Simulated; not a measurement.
The calculation used DFT PBE, scalar-relativistic, plane waves, PAW. Settings: cutoff 420 eV, Γ-centred meshes spaced at most about 0.3 Å⁻¹ (2π included), Gaussian smearing. No spin polarisation in the final relaxations.

Energies over the elements count from the elements' standard structures at the same level (N₂ as a molecule), with no fitted energy shifts.

A relaxed structure of Sc2GaN3 has 13.68 Å³/atom, −1.159 eV/atom against the elements, a gap of 2.33 eV on its mesh:

```cif
data_structure
_symmetry_space_group_name_H-M 'P 1'
_symmetry_Int_Tables_number 1
_cell_length_a 3.3789
_cell_length_b 3.3789
_cell_length_c 8.3013
_cell_angle_alpha 90.000
_cell_angle_beta 90.000
_cell_angle_gamma 120.000
_cell_volume 82.08
loop_
_atom_site_label
_atom_site_type_symbol
_atom_site_fract_x
_atom_site_fract_y
_atom_site_fract_z
_atom_site_occupancy
Sc1 Sc 0.00000 0.00000 0.00418 1
Sc2 Sc 0.33333 0.66667 0.65982 1
Ga1 Ga 0.66667 0.33333 0.33637 1
N1 N 0.33333 0.66667 0.91556 1
N2 N 0.66667 0.33333 0.57383 1
N3 N 0.00000 0.00000 0.26025 1
```

Question: Al takes the place of Ga on the same sites, and the cell is relaxed. What changes?

Answer: Sc2AlN3 has a = 3.335 Å, c = 8.278 Å: 13.29 Å³/atom, −1.427 eV/atom against the elements, a gap of 2.67 eV on its mesh. The volume per atom changes by -2.9 % and the formation energy by -0.267 eV/atom (from unrounded values). The gap widens by 0.34 eV. Covalent radii: Ga 1.22 Å, Al 1.21 Å; electronegativities 1.81 and 1.61. Sc on its first site is surrounded by 4 N at 2.07–2.14 Å; Sc on its second site is surrounded by 4 N at 2.07–2.13 Å; around Al lie 4 N at 1.90–2.01 Å; N on its first site has 3 Al at 2.01 Å and 1 Sc at 2.14 Å; 2 more sites not described.

```
CELL_PARAMETERS angstrom
3.33468 0.00000 0.00000
-1.66734 2.88791 0.00000
0.00000 0.00000 8.27772
ATOMIC_POSITIONS crystal
Sc 0.33333 0.66667 0.67402
Sc 0.66667 0.33333 0.32497
Al 0.00000 0.00000 0.00353
N 0.33333 0.66667 0.93233
N 0.66667 0.33333 0.58172
N 0.00000 0.00000 0.23343
```

The two cells were relaxed from separate starts that ended on the same group and sites; neither need be the stable form of its compound. Kohn–Sham gaps at this level usually fall short of measured ones. Cells relaxed within their symmetry can be saddle points.

Of two of the runs behind this (PBE cell relaxation; inputs of 6 atoms), the shorter took 68 s of wall time and the longer 1.9 min, on one thread of AMD EPYC (Zen 3) or Intel Xeon at 2.5 GHz (Skylake/Cascade Lake). Launch command: `dft run input.yaml --threads 1 --pin off --max-ram 2560MiB --backend cpu --events-out ev --progress --plain --runs-dir out`. The hosts were shared with other jobs. The program was a development build.
